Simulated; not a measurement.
Input

```yaml
crystal:
  lattice:
    - [-2.8093509569, 2.808303432, 1.200742069]
    - [2.808303432, -2.8093509569, 1.200742069]
    - [1.4994418958, 1.4994418958, -1.2026606127]
  atoms:
    - { symbol: Fe, position: [0.9999810409, 1.89591e-05, 1.0] }
    - { symbol: Fe, position: [0.7500189591, 0.2499810409, 0.5] }
hamiltonian:
  xc: r2scan
  pseudopotentials:
    kind: paw_fr
    paw:
      Fe: "pseudopotentials/Fe.paw"
basis:
  ecutwfc: 500
  fft_grid_basis: typed
kpoints:
  mp_grid: { grid: [15, 15, 15], shift: [0, 0, 0] }
magnetization:
  noncollinear: true
  spin_orbit: true
scf:
  occupations: { method: fermi_dirac, width: 0.1 }
```

Output

```
Engine: dft, x86_64-unknown-linux-gnu
Pseudopotentials: kind: paw_fr
Pseudopotential: Fe, paw_fr, valence charge 16, recommended cutoff 500 eV (meta_gga) 
Functional definition: r2SCAN
  parameter k0 = 0.174
  parameter k1 = 0.065
  parameter a1 = 4.9479
  exchange = r2scan_x(k0 = k0, k1 = k1, a1 = a1)
  correlation = r2scan_c
non-collinear run that drives no moment, with spin-orbit: no starting moment large enough to seed its density (crystal.atoms[].spin), no starting occupations that ask for one, no magnetisation constraint and no magnetic field, so the semilocal B_xc is pinned to zero
Crystal: 2 atoms, lattice volume = 20.221 Å³
Basis set: ecut = 500 eV, 521 PW (Γ), exchange–correlation on 128×128×72 points (64 copies of the dense FFT grid, shifted against one another)
Bands: 40, of which v1, the nominal top of the filled ones, is band 32 counted from 1 (31 counted from 0)
Symmetry: 4 space group operations + 4 with time reversal
Magnetic group: BNS 15.86 (UNI 93), of the structure as read, at distance tolerance 2.7e-5 Å
k-points: 904 of 3375
Projection manifold: j_resolved (fully-relativistic pseudo-atomic orbitals)
Non-local potential: Fe, projectors of the file, l = 0: 3, l = 1: 4, l = 2: 6, l = 3: 2
PAW form: soft (Blöchl's): semilocal exchange-correlation on the pseudo side does not see the compensation charge
PAW frozen core: Fe, regenerated for the run's functional (the file was generated under x = pbe(κ = 0.804, μ = 0.2195149727645171), c = pbe(β = 0.06672455060314922))
PAW one-centre angular grid: Fe, 590 points (default); XC on 224 Gauss nodes
Initial density: superposition of atomic densities (chi_scale 0.1, normalization cell)
Initial wavefunctions: pseudopotential atomic-orbital guess
Functional: x = r2scan, c = r2scan; τ floored in thin density (d = 2e-4 eV/Å³)
SCF iter   1: F=—  HF=-8967.805767 eV  |F-HF|=—  |Δ(HF+E_count)|=         —  Δρ=1.14e-1  dr2=1.56e0  dr2_τ=2.43e-2  dr2_m=0.00e0 (ungated)  ethr=3.10e-3  |M|=0.00e0 ∫|m|=0.00e0 μB  |m|>n=0.0e0 m-floor=0.0e0 τ_xc=0.0e0  β_m=0.30  ⟨swp⟩=7.9  Hψ=87966  notcnv=0
SCF iter   2: F=—  HF=-8967.608456 eV  |F-HF|=—  |Δ(HF+E_count)|=   1.97e-1  Δρ=4.37e-2  dr2=2.42e-1  dr2_τ=7.80e-3  dr2_m=0.00e0 (ungated)  ethr=3.10e-3  |M|=0.00e0 ∫|m|=0.00e0 μB  |m|>n=0.0e0 m-floor=0.0e0 τ_xc=0.0e0  β_m=0.38  ⟨swp⟩=2.5  Hψ=31261  notcnv=0
SCF iter   3: F=—  HF=-8967.557268 eV  |F-HF|=—  |Δ(HF+E_count)|=   5.12e-2  Δρ=1.25e-2  dr2=2.06e-2  dr2_τ=1.33e-4  dr2_m=0.00e0 (ungated)  ethr=7.57e-4  |M|=0.00e0 ∫|m|=0.00e0 μB  |m|>n=0.0e0 m-floor=0.0e0 τ_xc=0.0e0  β_m=0.57  ⟨swp⟩=2.0  Hψ=27797  notcnv=0
SCF iter   4: F=—  HF=-8967.559855 eV  |F-HF|=—  |Δ(HF+E_count)|=   2.59e-3  Δρ=9.85e-3  dr2=1.09e-2  dr2_τ=2.53e-5  dr2_m=0.00e0 (ungated)  ethr=6.45e-5  |M|=0.00e0 ∫|m|=0.00e0 μB  |m|>n=0.0e0 m-floor=0.0e0 τ_xc=0.0e0  β_m=0.78  ⟨swp⟩=2.0  Hψ=36195  notcnv=0
SCF iter   5: F=—  HF=-8967.560308 eV  |F-HF|=—  |Δ(HF+E_count)|=   4.53e-4  Δρ=1.45e-3  dr2=1.23e-4  dr2_τ=2.10e-6  dr2_m=0.00e0 (ungated)  ethr=3.39e-5  |M|=0.00e0 ∫|m|=0.00e0 μB  |m|>n=0.0e0 m-floor=0.0e0 τ_xc=0.0e0  β_m=0.74  ⟨swp⟩=2.0  Hψ=28783  notcnv=0
SCF iter   6: F=—  HF=-8967.560380 eV  |F-HF|=—  |Δ(HF+E_count)|=   7.14e-5  Δρ=1.21e-3  dr2=1.80e-4  dr2_τ=5.87e-7  dr2_m=0.00e0 (ungated)  ethr=3.85e-7  |M|=0.00e0 ∫|m|=0.00e0 μB  |m|>n=0.0e0 m-floor=0.0e0 τ_xc=0.0e0  β_m=0.74  ⟨swp⟩=2.0  Hψ=33637  notcnv=0
SCF iter   7: F=—  HF=-8967.560344 eV  |F-HF|=—  |Δ(HF+E_count)|=   3.53e-5  Δρ=4.20e-4  dr2=2.22e-5  dr2_τ=1.19e-7  dr2_m=0.00e0 (ungated)  ethr=3.85e-7  |M|=0.00e0 ∫|m|=0.00e0 μB  |m|>n=0.0e0 m-floor=0.0e0 τ_xc=0.0e0  β_m=0.87  ⟨swp⟩=2.0  Hψ=24598  notcnv=0
SCF iter   8: F=—  HF=-8967.560342 eV  |F-HF|=—  |Δ(HF+E_count)|=   2.12e-6  Δρ=6.99e-5  dr2=1.21e-6  dr2_τ=6.79e-9  dr2_m=0.00e0 (ungated)  ethr=6.94e-8  |M|=0.00e0 ∫|m|=0.00e0 μB  |m|>n=0.0e0 m-floor=0.0e0 τ_xc=0.0e0  β_m=0.66  ⟨swp⟩=2.0  Hψ=24739  notcnv=0
SCF iter   9: F=-8967.560342 eV  HF=-8967.560342 eV  |F-HF|=1.04e-8  |Δ(HF+E_count)|=   3.25e-7  Δρ=1.34e-5  dr2=1.66e-8  dr2_τ=2.01e-10  dr2_m=0.00e0 (ungated)  ethr=3.13e-10  |M|=0.00e0 ∫|m|=0.00e0 μB  |m|>n=0.0e0 m-floor=0.0e0 τ_xc=0.0e0  ⟨swp⟩=2.0  Hψ=55652  notcnv=0
SCF 1 converged in 9 iterations: F = -8967.560342 eV  dr2 = 1.66e-8
SCF converged after 9 iterations
Magnetization: |M| = 0.0000 μB,  M = (+0.0000, +0.0000, +0.0000) μB
Absolute magnetization: 0.0000 μB (∫|m|)
  site 0: m = (+0.0000, +0.0000, +0.0000) μB, |m| = 0.0000 μB  (R = 0.96 Å)
  site 1: m = (+0.0000, +0.0000, +0.0000) μB, |m| = 0.0000 μB  (R = 0.96 Å)
Free energy (F): -8967.560342 eV
Harris-Foulkes:  -8967.560342 eV  (|F-HF|=1.04e-8)
Internal energy: -8967.441150 eV  (E = F + TS)
E sigma→0 (E₀):  -8967.500746 eV
Entropy (-TS):   -0.119191 eV (-59.596 meV/atom)
Fermi energy:    21.124519 eV
--- Per-component energies (eV) ---
  E_band       = -388.621198
  E_kinetic    = 711.946854
  E_local      = -3849.397373  (includes V_loc(G=0)·N_el)
  E_nonlocal   = 432.524432
  E_hartree    = 1632.953896
  E_xc         = -229.842891
  E_vxc        = -341.617910  (∫ρ·V_xc dr)
  E_paw        = -2747.917350  (= ΣΔE_a)
  E_vpaw       = -632.742555  (= ΣTr[D̂ρ^β])
  E_aug_tail   = 0.000562  (compensation charges beyond the density's cutoff)
  E_vtau       = 24.746999  (kinetic-family band-sum trace: ∫τ·v_τ [+ j·A + Jᵃ·Aᵃ] dr)
  E_ewald      = -4917.130373
  E_core_change = -0.578908  (= ΣΔE_core)
  E_smearing   = -0.119191  (= −TS)
  E_closure    = -0.000000  (closes the sum)
  Σ components = -8967.560342   (vs F -8967.560342, Δ=0.00e0)
```

Launched by

```sh
dft run input.yaml --threads 1 --pin off --max-ram 3584MiB --backend cpu --events-out ev --progress --plain --runs-dir out
```

On 1 thread of Intel(R) Xeon(R) Platinum 8259CL CPU @ 2.50GHz (Skylake/Cascade Lake) (shared host) this took about 410 s of wall time and 400 s of CPU time.
